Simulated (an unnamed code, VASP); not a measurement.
# Cross-check of Al26N27 (V_Al) between VASP and the unnamed code

One calculation is typed for both programs; each brings its own data sets. How far apart do they land? Of the first pair: The structure shown is the start of the unnamed-code relaxation below; VASP solves that cell, so the two are compared at the walk's first step.

Main program and level: unnamed code; plane waves, with VASP 6.6.1 beside it; r2SCAN.

### 1. Starting point

The cell holds 53 atoms: 26 Al and 27 N. Its edges and angles: a = 9.269 Å, b = 9.269 Å, c = 9.269 Å, α = 60.0°, β = 60.0°, γ = 60.0°. It derives from AlN (AlN (F-43m)). Nearest the centre at fractional (0.333, 0.667, 0.667): N41 at 1.85 Å, N43 at 1.88 Å, N35 at 1.88 Å, N44 at 1.89 Å, Al11 at 3.07 Å, Al23 at 3.08 Å, Al3 at 3.08 Å, Al17 at 3.09 Å. The cell carries charge −2.

As a file:

```xyz
53
Lattice="0.0000 6.5542 6.5542 6.5542 0.0000 6.5542 6.5542 6.5542 0.0000" Properties=species:S:1:pos:R:3 pbc="T T T"
Al   13.0760   13.0967   13.0721
Al    8.6919    2.1720    6.5431
Al   10.8885   10.8967   13.0852
Al    8.7000    6.5473    2.1541
Al    4.3624    8.7655    8.6972
Al    6.5901   10.9113    8.7064
Al    4.3476    6.5689   10.8811
Al    6.5604    2.1867    4.4190
Al    8.6979    4.3921    4.3520
Al    6.5490    8.7496    2.2333
Al    8.7467    4.4144    8.7595
Al    4.3717    6.5526    2.2347
Al    2.1654    2.2303    4.3763
Al    4.4104    4.3980    4.3661
Al    6.5517    6.5103    4.3457
Al    4.3689    2.2329    6.5675
Al    6.5405    4.3891    6.5981
Al    6.5421   10.9340    4.4169
Al    2.1813    6.5044    4.3658
Al    4.3703    8.7332    4.4191
Al    8.7050   10.8870    6.5513
Al    4.3993    6.5342    6.5890
Al    6.5673    8.7342    6.5062
Al   10.9416   10.8772    8.7349
Al    6.5052    6.5636    8.7352
Al    8.7144    8.7668    8.7724
N     1.0826    1.0953    1.0434
N     3.3044    3.2511    1.0595
N     5.4526    5.4286    1.0562
N     3.2459    1.0576    3.2950
N     5.4955    3.2636    3.3115
N     7.6511    5.4189    3.2518
N     5.4828    1.1375    5.4663
N     7.6095    3.2588    5.4900
N     9.8567    5.4616    5.5049
N     1.0827    3.2288    3.2683
N     3.3238    5.4643    3.2948
N     5.4240    7.6742    3.2945
N     3.2520    3.3201    5.4666
N     5.4328    5.4662    5.5023
N     7.6797    7.6368    5.4979
N     5.4778    3.2349    7.6250
N     7.6650    5.4313    7.6115
N     9.8727    7.6338    7.6217
N     1.0884    5.4339    5.5031
N     3.2311    7.6374    5.4445
N     5.4278    9.8300    5.4984
N     3.2413    5.4961    7.6532
N     5.4329    7.6517    7.6870
N     7.6823    9.8030    7.6670
N     5.5116    5.4602    9.8264
N     7.6584    7.6922    9.8479
N     9.8551    9.7881    9.8234
```

### 2. The unnamed code: relaxation, r2SCAN

The unnamed code runs on its PAW soft_1 files.

The two programs are compared at the cell with which this relaxation starts, whose forces are those of its first step.

File input.yaml:

```yaml
crystal:
  lattice:
    - [0.0, 6.55418986, 6.55418986]
    - [6.55418986, 0.0, 6.55418986]
    - [6.55418986, 6.55418986, 0.0]
  atoms:
    - { symbol: Al, position: [0.0, 0.0, 0.0] }
    - { symbol: "N", position: [0.08333333, 0.08333333, 0.08333333] }
    - { symbol: Al, position: [0.0, 0.0, 0.33333333] }
    - { symbol: "N", position: [0.08333333, 0.08333333, 0.41666667] }
    - { symbol: Al, position: [0.0, 0.0, 0.66666667] }
    - { symbol: "N", position: [0.08333333, 0.08333333, 0.75] }
    - { symbol: Al, position: [0.0, 0.33333333, 0.0] }
    - { symbol: "N", position: [0.08333333, 0.41666667, 0.08333333] }
    - { symbol: Al, position: [0.0, 0.33333333, 0.33333333] }
    - { symbol: "N", position: [0.08333333, 0.41666667, 0.41666667] }
    - { symbol: Al, position: [0.0, 0.33333333, 0.66666667] }
    - { symbol: "N", position: [0.08333333, 0.41666667, 0.75] }
    - { symbol: Al, position: [0.0, 0.66666667, 0.0] }
    - { symbol: "N", position: [0.08333333, 0.75, 0.08333333] }
    - { symbol: Al, position: [0.0, 0.66666667, 0.33333333] }
    - { symbol: "N", position: [0.08333333, 0.75, 0.41666667] }
    - { symbol: Al, position: [0.0, 0.66666667, 0.66666667] }
    - { symbol: "N", position: [0.08333333, 0.75, 0.75] }
    - { symbol: Al, position: [0.33333333, 0.0, 0.0] }
    - { symbol: "N", position: [0.41666667, 0.08333333, 0.08333333] }
    - { symbol: Al, position: [0.33333333, 0.0, 0.33333333] }
    - { symbol: "N", position: [0.41666667, 0.08333333, 0.41666667] }
    - { symbol: Al, position: [0.33333333, 0.0, 0.66666667] }
    - { symbol: "N", position: [0.41666667, 0.08333333, 0.75] }
    - { symbol: Al, position: [0.33333333, 0.33333333, 0.0] }
    - { symbol: "N", position: [0.41666667, 0.41666667, 0.08333333] }
    - { symbol: Al, position: [0.33333333, 0.33333333, 0.33333333] }
    - { symbol: "N", position: [0.41666667, 0.41666667, 0.41666667] }
    - { symbol: Al, position: [0.33333333, 0.33333333, 0.66666667] }
    - { symbol: "N", position: [0.41666667, 0.41666667, 0.75] }
    - { symbol: Al, position: [0.33333333, 0.66666667, 0.0] }
    - { symbol: "N", position: [0.41666667, 0.75, 0.08333333] }
    - { symbol: Al, position: [0.33333333, 0.66666667, 0.33333333] }
    - { symbol: "N", position: [0.41666667, 0.75, 0.41666667] }
    - { symbol: "N", position: [0.41666667, 0.75, 0.75] }
    - { symbol: Al, position: [0.66666667, 0.0, 0.0] }
    - { symbol: "N", position: [0.75, 0.08333333, 0.08333333] }
    - { symbol: Al, position: [0.66666667, 0.0, 0.33333333] }
    - { symbol: "N", position: [0.75, 0.08333333, 0.41666667] }
    - { symbol: Al, position: [0.66666667, 0.0, 0.66666667] }
    - { symbol: "N", position: [0.75, 0.08333333, 0.75] }
    - { symbol: Al, position: [0.66666667, 0.33333333, 0.0] }
    - { symbol: "N", position: [0.75, 0.41666667, 0.08333333] }
    - { symbol: Al, position: [0.66666667, 0.33333333, 0.33333333] }
    - { symbol: "N", position: [0.75, 0.41666667, 0.41666667] }
    - { symbol: Al, position: [0.66666667, 0.33333333, 0.66666667] }
    - { symbol: "N", position: [0.75, 0.41666667, 0.75] }
    - { symbol: Al, position: [0.66666667, 0.66666667, 0.0] }
    - { symbol: "N", position: [0.75, 0.75, 0.08333333] }
    - { symbol: Al, position: [0.66666667, 0.66666667, 0.33333333] }
    - { symbol: "N", position: [0.75, 0.75, 0.41666667] }
    - { symbol: Al, position: [0.66666667, 0.66666667, 0.66666667] }
    - { symbol: "N", position: [0.75, 0.75, 0.75] }
  host:
    repeats: [3, 3, 3]
    atoms:
      - { symbol: Al, position: [0.0, 0.0, 0.0] }
      - { symbol: "N", position: [0.25, 0.25, 0.25] }
total_charge: -2
basis:
  ecutwfc: 500
  xc_grid: 2
hamiltonian:
  xc: r2scan
  pseudopotentials: { kind: paw, paw: { folder: soft_1 } }
kpoints:
  mp_grid: { grid: [1, 1, 1], shift: [0.25, 0.25, 0.25] }
magnetization:
  spin_polarized: true
  initial_magnetization: 1
  spin_locking: { lock_magnetization: hard }
scf:
  occupations: { method: fixed }
  max_iter: 100
output:
  forces: true
  charged_corrections:
    epsilon: 4.64
    static_epsilon: 8.51
    defect_position: [0.333333, 0.666667, 0.666667]
relax:
  f_tol: 0.02
  max_steps: 80
  random_displacement: { amplitude: 0.05, seed: 6627 }
checkpoint:
  write: "../qm2_M1.relax.run"
  compress: false
  write_wavefunctions: true
  write_every: 100000
```

On the command line:

```console
> dft run input.yaml --threads 4 --pin off --max-ram 7536MiB --backend cpu --events-out ev --progress --plain --runs-dir out
```

Numbers of over 12 decimals in the logs are rounded to 6 here.

Log:

```text
Warning: This run holds its total moment fixed (magnetization.spin_locking.lock_magnetization: hard) and mixes its density by anderson or broyden (scf.mixing.algorithm, typed or taken by auto). Slabs with a fixed moment have converged under broyden above another state at the same moment, at the default mixing steps and at smaller ones, and under scf.lower_state_search: standard, light or off a state that such a mixer [...]
Engine: dft, aarch64-unknown-linux-gnu
Pseudopotentials: kind: paw
Pseudopotential: Al, paw, valence charge 3, recommended cutoff 500 eV (meta_gga), soft_1/Al.paw
Pseudopotential: N, paw, valence charge 5, recommended cutoff 500 eV (meta_gga), soft_1/N.paw
Functional definition: r2SCAN
  parameter k0 = 0.174
  parameter k1 = 0.065
  parameter a1 = 4.9479
  exchange = r2scan_x(k0 = k0, k1 = k1, a1 = a1)
  correlation = r2scan_c
Crystal: 53 atoms, lattice volume = 563.102 Å³
Basis set: ecut = 500 eV, 14331 PW (Γ), exchange–correlation on 144×144×144 points (8 copies of the dense FFT grid, shifted against one another)
Bands: 161, of which v1, the nominal top of the filled ones, is band 108 counted from 1 (107 counted from 0)
Symmetry: 1 space group operations
k-points: 1
Non-local potential: Al, projectors of the file, l = 0: 2, l = 1: 2, l = 2: 1
Non-local potential: N, projectors of the file, l = 0: 2, l = 1: 2, l = 2: 1
PAW form: soft (Blöchl's): semilocal exchange-correlation on the pseudo side does not see the compensation charge
PAW frozen core: Al, regenerated for the run's functional (the file was generated under x = pbe(κ = 0.804, μ = 0.219515), c = pbe(β = 0.066725))
PAW frozen core: N, regenerated for the run's functional (the file was generated under x = pbe(κ = 0.804, μ = 0.219515), c = pbe(β = 0.066725))
PAW one-centre angular grid: Al, 302 points (default); XC on 160 Gauss nodes
PAW one-centre angular grid: N, 302 points (default); XC on 160 Gauss nodes
Initial density: superposition of atomic densities (chi_scale 0.1, normalization cell, long waves kept (reshape's long-wave potential 0.13 eV rms))
Starting moments: Σ|m| = 1 μB on 53 of 53 sites
Initial wavefunctions: pseudopotential atomic-orbital guess
Functional: x = r2scan, c = r2scan; τ floored in thin density (d = 2e-4 eV/Å³)
SCF iter   1: F=—  HF=-24518.927730 eV  |F-HF|=—  |Δ(HF+E_count)|=         —  Δρ=6.28e-2 (↑6.27e-2 ↓6.28e-2)  dr2=1.09e2  dr2_τ=3.39e0  dr2_m=3.04e-1  M=1.000 μB ∫|m|=1.016 μB  β_m=1.20  ethr=3.10e-3  ⟨swp⟩=5.0  Hψ=1060  notcnv=0  defer=98
preconditioner: auto → Resta (q_TF=auto, 2.324 Å⁻¹)  ε∞=3.3  [insulator: Δε(μ)=0.084 eV  Ē_g=14.978 eV  n_scr=112 (ndim 8)  ℏωp=22.9 eV  f_vac=0.000  ε∞_Penn≈3.3]
spin=Collinear: Resta preconditioning applied to the charge; magnetization (m = ρ↑ − ρ↓) channel mixes plain (no charge-response kernel on spin).
SCF iter   2: F=—  HF=-24499.182262 eV  |F-HF|=—  |Δ(HF+E_count)|=    1.97e1  Δρ=3.37e-2 (↑3.35e-2 ↓3.37e-2)  dr2=3.08e1  dr2_τ=2.42e-1  dr2_m=1.96e-2  M=1.000 μB ∫|m|=1.133 μB  β_m=1.20  ethr=3.10e-3  ⟨swp⟩=3.0  Hψ=565  notcnv=0  defer=101  κ⁻¹=1.0e0(r=1)
SCF iter   3: F=—  HF=-24496.296710 eV  |F-HF|=—  |Δ(HF+E_count)|=    2.89e0  Δρ=1.77e-2 (↑1.76e-2 ↓1.77e-2)  dr2=4.50e0  dr2_τ=4.66e-2  dr2_m=1.04e-2  M=1.000 μB ∫|m|=1.171 μB  β_m=1.20  ethr=3.10e-3  ⟨swp⟩=2.5  Hψ=561  notcnv=0  defer=101  κ⁻¹=6.6e-2(r=2)
SCF iter   4: F=—  HF=-24496.766047 eV  |F-HF|=—  |Δ(HF+E_count)|=   4.69e-1  Δρ=1.61e-2 (↑1.15e-2 ↓1.61e-2)  dr2=2.57e0  dr2_τ=4.44e-2  dr2_m=1.87e-1  M=1.000 μB ∫|m|=1.235 μB  β_m=1.20  ethr=2.09e-3  ⟨swp⟩=2.0  Hψ=236  notcnv=0  defer=102  κ⁻¹=4.0e-2(r=3)
SCF iter   5: F=—  HF=-24497.028024 eV  |F-HF|=—  |Δ(HF+E_count)|=   2.62e-1  Δρ=1.70e-2 (↑9.29e-3 ↓1.70e-2)  dr2=3.28e0  dr2_τ=3.55e-2  dr2_m=2.23e-1  M=1.000 μB ∫|m|=1.293 μB  β_m=1.20  ethr=1.19e-3  ⟨swp⟩=2.0  Hψ=449  notcnv=0  defer=100  κ⁻¹=2.9e-3(r=4)
SCF iter   6: F=—  HF=-24496.962838 eV  |F-HF|=—  |Δ(HF+E_count)|=   6.52e-2  Δρ=1.40e-2 (↑9.12e-3 ↓1.40e-2)  dr2=2.32e0  dr2_τ=2.42e-2  dr2_m=1.19e-1  M=1.000 μB ∫|m|=1.254 μB  β_m=1.20  ethr=1.19e-3  ⟨swp⟩=2.0  Hψ=296  notcnv=0  defer=99  κ⁻¹=2.7e-3(r=5)
SCF iter   7: F=—  HF=-24496.930627 eV  |F-HF|=—  |Δ(HF+E_count)|=   3.22e-2  Δρ=1.02e-2 (↑7.38e-3 ↓1.02e-2)  dr2=1.29e0  dr2_τ=1.28e-2  dr2_m=5.06e-2  M=1.000 μB ∫|m|=1.241 μB  β_m=1.20  ethr=1.08e-3  ⟨swp⟩=2.0  Hψ=453  notcnv=0  defer=103  κ⁻¹=5.5e-4(r=6)
[...]
atom  43  N     -0.00132114     0.00071642     0.00063565
  atom  44  Al    -0.00065618     0.00167031     0.00047044
  atom  45  N      0.00072098     0.00201006     0.00096461
  atom  46  Al    -0.00219017     0.00320557     0.00145281
  atom  47  N     -0.00095307    -0.00021128    -0.00005537
  atom  48  Al     0.00042947    -0.00166167     0.00335138
  atom  49  N      0.00319833    -0.00088863    -0.00296767
  atom  50  Al    -0.00369217     0.00265638     0.00437721
  atom  51  N     -0.00044170     0.00025943    -0.00030560
  atom  52  Al    -0.00046886     0.00043457     0.00069717
  atom  53  N      0.00000125    -0.00147615    -0.00159265
  max |Σ_I F_I| component: 1.65e-2 eV/Å
--- Charged-cell corrections in eV (Makov–Payne, q = -2.000 e, ε = 8.510) ---
  F (periodic)     = -24500.149635  (uncorrected; the corrections below are reported, never added to it)
  E_corr1          = +1.183667  (monopole, q²α_M/2εL)
  F Makov-Payne    = -24498.965968  (F + E_corr1; no measured alignment; for a localised charge, not one spread in a band: unchecked)
  no potential alignment in this run, which stands beside a crystal: run the host's input off dft write-host-input, and read the two finished runs by dft place-levels (neither reads a slab, a wire or a sheet, whose cell leaves a vacuum)
--- Band table (eV) ---
  k-point 0 ↑: bands = [... 104 lower, 6.3670, 6.9560, 7.7932, 7.8201, 11.4547, 11.5563, 11.5622, 11.7323, ... 49 higher]
  k-point 0 ↓: bands = [... 104 lower, 6.3781, 7.8681, 8.0960, 8.3286, 11.4586, 11.5580, 11.5708, 11.7523, ... 49 higher]
--- Relaxed structure (12 steps of the walk, 11 accepted, 0 SCFs on fresh bases) ---
  F+E_penalty+E_count = -24500.14963532 eV   max|allowed force component| = 5.122e-3 eV/Å
  atoms:
    - { symbol: Al, position: [0.00152693, -0.00073913, -0.00184641] }
    - { symbol: N, position: [0.084183, 0.083598, 0.082481] }
    - { symbol: Al, position: [0.00144174, -0.000592225, 0.332833] }
    - { symbol: N, position: [0.083996, 0.084862, 0.415194] }
    - { symbol: Al, position: [0.00211834, 0.0027872, 0.663531] }
    - { symbol: N, position: [0.083927, 0.084841, 0.748738] }
    - { symbol: Al, position: [0.00142543, 0.333951, -0.00171466] }
    - { symbol: N, position: [0.083993, 0.416306, 0.083732] }
    - { symbol: Al, position: [0.000107142, 0.333693, 0.332568] }
    - { symbol: N, position: [0.083913, 0.417114, 0.415978] }
    - { symbol: Al, position: [9.653167385384465e-5, 0.333570, 0.665926] }
    - { symbol: N, position: [0.083809, 0.416451, 0.748902] }
    - { symbol: Al, position: [0.00212345, 0.664642, 0.00165416] }
    - { symbol: N, position: [0.083939, 0.749850, 0.083704] }
    - { symbol: Al, position: [0.000117135, 0.667053, 0.332435] }
    - { symbol: N, position: [0.083835, 0.750027, 0.415320] }
    - { symbol: Al, position: [0.000633565, 0.665085, 0.663957] }
    - { symbol: N, position: [0.051722, 0.760829, 0.759700] }
    - { symbol: Al, position: [0.336628, -0.000932754, -0.00206503] }
    - { symbol: N, position: [0.416450, 0.084719, 0.083569] }
    - { symbol: Al, position: [0.336428, -0.00492408, 0.333647] }
    - { symbol: N, position: [0.417048, 0.085005, 0.415288] }
    - { symbol: Al, position: [0.336924, -0.00638213, 0.667268] }
    - { symbol: N, position: [0.416513, 0.084630, 0.748009] }
    - { symbol: Al, position: [0.336406, 0.334787, -0.00605164] }
    - { symbol: N, position: [0.417041, 0.416443, 0.083845] }
    - { symbol: Al, position: [0.334512, 0.333353, 0.332191] }
    - { symbol: N, position: [0.416945, 0.416802, 0.415619] }
    - { symbol: Al, position: [0.336206, 0.334794, 0.667141] }
    - { symbol: N, position: [0.423581, 0.394082, 0.757491] }
    - { symbol: Al, position: [0.336929, 0.668420, -0.00754823] }
    - { symbol: N, position: [0.416518, 0.749159, 0.083456] }
    - { symbol: Al, position: [0.336245, 0.668332, 0.333610] }
    - { symbol: N, position: [0.423582, 0.758630, 0.392958] }
    - { symbol: N, position: [0.423744, 0.758227, 0.757059] }
    - { symbol: Al, position: [0.665579, 0.000120445, -0.00101293] }
    - { symbol: N, position: [0.751124, 0.083559, 0.082425] }
    - { symbol: Al, position: [0.665869, -0.000731993, 0.333278] }
    - { symbol: N, position: [0.751036, 0.083742, 0.415476] }
    - { symbol: Al, position: [0.665535, -0.000298607, 0.667154] }
    - { symbol: N, position: [0.752322, 0.083292, 0.748455] }
    - { symbol: Al, position: [0.665856, 0.334425, -0.00187003] }
    - { symbol: N, position: [0.751024, 0.416623, 0.082598] }
    - { symbol: Al, position: [0.665800, 0.334596, 0.333435] }
    - { symbol: N, position: [0.751475, 0.416910, 0.415736] }
    - { symbol: Al, position: [0.660152, 0.337838, 0.667173] }
    - { symbol: N, position: [0.751687, 0.416645, 0.748878] }
    - { symbol: Al, position: [0.665530, 0.668311, -0.00144627] }
    - { symbol: N, position: [0.752339, 0.749601, 0.082117] }
    - { symbol: Al, position: [0.660142, 0.668353, 0.336659] }
    - { symbol: N, position: [0.751705, 0.750020, 0.415480] }
    - { symbol: Al, position: [0.659141, 0.668889, 0.667724] }
    - { symbol: N, position: [0.752229, 0.749457, 0.748309] }
```

Elapsed: 5.3 min, on 4 threads of Arm Neoverse V2, shared host; peak memory 1.8 GiB.

The column dr2 measures how far the density is from self-consistency, as an energy; F and HF (Harris–Foulkes) agree once it is small.

(Part 1 of 2 ends here.)

[Lines on the potential files, build, host, timing and source positions are cut from VASP's logs without a mark.]

[Logs are printed without paths, hosts, clocks, repeated set-up lines and the standing remarks that a program may print on its own settings, such as how far it seeks lower states.]

[Hosts, paths, dates, database ids (printed as entryN), source tags and the programs' standing remarks are cut or masked in the printed files.]

[VASP runs that did not converge can be left out without a line of their own.]
